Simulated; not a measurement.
The calculation used DFT PBE, scalar-relativistic, plane waves, PAW. Cutoff 420 eV, Γ-centred meshes of about 0.25 Å⁻¹ or finer for metals and 0.3 Å⁻¹ for insulators (2π included), Gaussian smearing. No spin polarisation.

This relaxed SiN cell comes from a structure search over trial cells.

```
CELL_PARAMETERS angstrom
4.83015 0.00000 0.00000
0.00000 7.27424 0.00000
0.00000 0.00000 2.90355
ATOMIC_POSITIONS crystal
Si 0.96281 0.83893 0.00000
Si 0.46281 0.66107 0.50000
Si 0.03719 0.16107 0.00000
Si 0.53719 0.33893 0.50000
N 0.28379 0.72433 0.00000
N 0.78379 0.77567 0.50000
N 0.71621 0.27567 0.00000
N 0.21621 0.22433 0.50000
```

Question: Does it survive phonon and random-displacement tests?

Answer: As far as tested, yes. The phonons on a 2×1×4 q mesh of the computed 8-atom cell show no imaginary mode. After random moves of the atoms it relaxes back. The optical modes at Γ run from 82 to 970 cm⁻¹ without the long-range field that lifts LO modes in polar insulators, and the highest mode on the mesh lies at 1019 cm⁻¹. Si has 3 N at 1.75–1.76 Å and 1 Si at 2.37 Å; around N lie 3 Si at 1.75–1.76 Å.

Wall-clock times, where recorded: PBE cell relaxation (8 atoms), 3.3 min on one thread; PBE phonon run, 23 min on 3 threads. They ran on AMD EPYC (Zen 3). The times give a sense of scale, and aren't a controlled comparison. The hosts were shared, so the times are rough. The program was a development build.
